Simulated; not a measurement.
**ZrSc3: from a trial structure to a relaxed crystal**

All numbers below come from an electronic-structure code, DFT PBE, scalar-relativistic, plane waves, PAW. Cutoff 420 eV, Γ-centred k mesh, Gaussian smearing, no spin polarisation in the final step.

The start puts ZrSc3 on the A15 structure type (Pm-3n, No. 223), with Zr in place of Si, Sc in place of Cr, at a guessed volume.

```
Zr Sc
1.0
     5.35700    0.00000    0.00000
     0.00000    5.35700    0.00000
     0.00000    0.00000    5.35700
Zr Sc
2 6
Cartesian
  0.0000 0.0000 0.0000
  2.6785 2.6785 2.6785
  0.0000 2.6785 1.3392
  0.0000 2.6785 4.0177
  1.3392 0.0000 2.6785
  4.0177 0.0000 2.6785
  2.6785 4.0177 0.0000
  2.6785 1.3392 0.0000
```

Cell and atoms relax at zero pressure; the relaxation can't lower the symmetry of the start. After a coarse first stage the cell is made exact in the group found at 0.06 Å.

The zero of energy is the elements' standard structures at the same level; no fitted shifts are applied.

Problem. What does it relax into?

Solution. It keeps Pm-3n (No. 223). The result has the A15 structure. Conventional cell: a = 5.805 Å. Zr is coordinated by 12 Sc at 3.25 Å; Sc is coordinated by 2 Sc at 2.90 Å, 4 Zr at 3.25 Å and 8 Sc at 3.56 Å.

```xyz
8
Lattice="5.8054 0.0000 0.0000 0.0000 5.8054 0.0000 0.0000 0.0000 5.8054" Properties=species:S:1:pos:R:3 pbc="T T T"
Zr    0.0000    0.0000    0.0000
Zr    2.9027    2.9027    2.9027
Sc    0.0000    2.9027    1.4513
Sc    0.0000    2.9027    4.3540
Sc    1.4513    0.0000    2.9027
Sc    4.3540    0.0000    2.9027
Sc    2.9027    4.3540    0.0000
Sc    2.9027    1.4513    0.0000
```

Problem. What are its volume, energy, density and gap?

Solution. The volume per atom is 24.46 Å³, the density is 3.84 g/cm³ and the energy over the elements is 0.21 eV/atom. The gap on the 8×8×8 mesh is 0 eV (a metal).

The final run used a 8×8×8 mesh on its 8-atom cell and 0.10 eV smearing. For metals, differences of a few meV/atom aren't resolved. A structure relaxed within its symmetry needn't be a true minimum.

Cost: 3 runs of about 2.3 core-minutes in all, on Arm Neoverse V1 (shared hosts).